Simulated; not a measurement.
TiAs:

```
Ti As
1.0
     3.19461    0.00000    0.00000
     0.00000    3.19461    0.00000
     0.00000    0.00000    3.19461
Ti As
1 1
Direct
  0.50000 0.50000 0.50000
  0.00000 0.00000 0.00000
```

The cell was built by a generator and needn't be a form met in nature.

| Quantity | Value |
| --- | --- |
| Program | unnamed code |
| Task | relaxation of cell and atoms |
| Functional | B3LYP |
| Potentials or basis | built-in PAW |
| Cutoff | 420 eV (not typed: the program's choice for these potentials) |
| k mesh | 4 × 4 × 4 |
| Occupations | fermi-dirac, width 0.05 eV |
| Spin | no spin polarisation |

At the start: volume 16.30 Å³/atom.

Question: Where does the relaxation end?

Answer: It ends after 5 steps and the volume is 16.60 Å³/atom (+1.8 %); space group Pm-3m (No. 221, to 0.05 Å).

Step by step:
| step | energy change (eV) | largest force (eV/Å) | volume (Å³) |
| --- | --- | --- | --- |
| 1 | 0.0000 | 0.0000 | 32.60 |
| 2 | -0.0014 | 0.0000 | 33.68 |
| 3 | -0.0041 | 0.0000 | 33.22 |
| 4 | -0.0041 | 0.0000 | 33.20 |
| 5 | -0.0044 | 0.0000 | 33.20 |

Final structure:
```cif
data_structure
_symmetry_space_group_name_H-M 'P 1'
_symmetry_Int_Tables_number 1
_cell_length_a 3.2141
_cell_length_b 3.2141
_cell_length_c 3.2141
_cell_angle_alpha 90.000
_cell_angle_beta 90.000
_cell_angle_gamma 90.000
_cell_volume 33.20
loop_
_atom_site_label
_atom_site_type_symbol
_atom_site_fract_x
_atom_site_fract_y
_atom_site_fract_z
_atom_site_occupancy
Ti1 Ti 0.50000 0.50000 0.50000 1
As1 As 0.00000 0.00000 0.00000 1
```

Caveat: the k mesh is coarse (spacing up to 0.49 Å⁻¹), so the values aren't converged, least of all with exact exchange; the plane-wave basis is chosen anew once the cell has moved, so the energies of steps on either side of that aren't comparable; the PAW data sets come from PBE, with cores solved anew for the run's functional, which leaves a small shift of forces and pressure.

Run time: a run of the B3LYP cell relaxation behind this (2 atoms in its input) took 70 s of wall time on 2 threads of AMD EPYC (Zen 3), with a peak memory of 0.75 GiB. The command was `dft run input.yaml --threads 2 --pin off --max-ram 5632MiB --backend cpu --events-out ev --progress --plain --runs-dir out`. The host was shared, and the program was a development build.
